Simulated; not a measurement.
The calculation used DFT PBE, scalar-relativistic, plane waves, PAW. All cells share a 420 eV cutoff and Γ-centred k meshes spaced at most about 0.3 Å⁻¹ (about 0.25 or finer for metals, 2π included). No spin polarisation.

Temperature and zero-point effects are left out.

Question: Which of these relaxed structures of MgNb₂O₄ is the lowest in energy?
A.

Space group Cmcm (No. 63). a = 2.822 Å, b = 9.944 Å, c = 10.569 Å, α = 90.00°, β = 90.00°, γ = 90.00°
```csv
atom,site,symmetry,x,y,z
Mg,4c,m2m,0.0000,0.4070,0.7500
Nb,8f,m..,0.5000,0.3477,0.0651
O,4c,m2m,0.0000,0.0603,0.7500
O,8f,m..,0.0000,0.2006,0.1329
O,4b,2/m..,0.5000,0.0000,0.0000
```

B.

Space group Pmma (No. 51). a = 10.702 Å, b = 2.954 Å, c = 5.017 Å, α = 90.00°, β = 90.00°, γ = 90.00°
| atom | site | symmetry | x | y | z |
| --- | --- | --- | --- | --- | --- |
| Mg | 2a | .2/m. | 0.5000 | 0.0000 | 0.0000 |
| Nb | 2f | mm2 | 0.2500 | 0.5000 | 0.1650 |
| Nb | 2e | mm2 | 0.2500 | 0.0000 | 0.6567 |
| O | 4i | .m. | 0.3708 | 0.0000 | 0.3183 |
| O | 4j | .m. | 0.1226 | 0.5000 | 0.8389 |

C.

Space group Fd-3m:1 (No. 227). a = 8.711 Å, b = 8.711 Å, c = 8.711 Å, α = 90.00°, β = 90.00°, γ = 90.00°
```
atom  site  symmetry       x       y       z
  Mg    8b      -43m  0.0000  0.0000  0.5000
  Nb   16c      .-3m  0.8750  0.8750  0.1250
   O   32e       .3m  0.1268  0.3732  0.1268
```

Answer: B. The next of these, A, lies 150 meV/atom higher. Forms: B Pmma; A Cmcm; C spinel type, Fd-3m. Counting O atoms around Mg and Nb (those within 1.25 times the shortest such distance or 1.15 times the sum of covalent radii): B has Mg 6, Nb 6; A has Mg 6, Nb 6; C has Mg 4, Nb 6. All come from invented guesses.

A magnetic state wasn't ruled out in cells without spin, among them Cmcm, Fd-3m. Cells relaxed within their symmetry can be saddle points. Some types were kept out of the candidates beforehand, so the set may lack a known form.
